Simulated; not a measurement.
Theory: DFT PBE, scalar-relativistic, plane waves, PAW. All cells share a 420 eV cutoff and Γ-centred k meshes spaced at most about 0.3 Å⁻¹ (about 0.25 or finer for metals, 2π included). Spin is collinear in cells that carry moments; the others ran without spin or lost their moments.

These are static total energies at zero pressure.

Question: Which of these relaxed structures of La2NbO3 is the lowest in energy?
A.
(no moments)
```
La Nb O
1.0
     3.28237    0.00000    0.00000
     0.00000    3.28237    0.00000
     0.00000    0.00000    9.37157
La Nb O
2 1 3
Direct
  0.00000 0.50000 0.67243
  0.50000 0.00000 0.32757
  0.00000 0.00000 0.00000
  0.50000 0.50000 0.00000
  0.00000 0.50000 0.39895
  0.50000 0.00000 0.60105
```

B.
(no moments)
```
La Nb O
1.0
     2.85367    1.64756    3.38489
    -2.85367    1.64756    3.38489
     0.00000   -3.29513    3.38489
La Nb O
2 1 3
Cartesian
  0.0000 0.0000 8.4099
  0.0000 0.0000 1.7447
  0.0000 0.0000 5.0773
  -1.4268 -0.8238 3.3849
  1.4268 -0.8238 3.3849
  0.0000 1.6476 3.3849
```

C.
(parallel moments up to 2.8 μB)
```
La Nb O
1.0
     6.43997    0.00000    0.00000
    -3.21999    5.57718    0.00000
     0.00000    0.00000    3.25237
La Nb O
2 1 3
Direct
  0.33333 0.66667 0.00000
  0.66667 0.33333 0.00000
  0.00000 0.00000 0.00000
  0.50000 0.00000 0.50000
  0.00000 0.50000 0.50000
  0.50000 0.50000 0.50000
```

Answer: A. The next of these, B, lies 256 meV/atom higher. Forms: A P-4m2; B R-3m; C P6/mmm. Counting O atoms around La and Nb (those within 1.25 times the shortest such distance or 1.15 times the sum of covalent radii, 1.27 where that leaves under three; the shortest distance is added where it exceeds 1.18 times the sum of covalent radii): A has La 5, Nb 4; B has La 3, Nb 6; C has La 6, Nb 12 from 3.6 Å. All come from invented guesses.

In P-4m2, R-3m an odd number of electrons in the primitive cell allows no gap without spin; a larger cell or a magnetic state could open one. A magnetic state wasn't ruled out in cells without spin, among them P-4m2, R-3m. Another magnetic order may lie lower. Cells relaxed within their symmetry can be saddle points. Some candidate types were left out of the draw beforehand, so a known form may be missing.
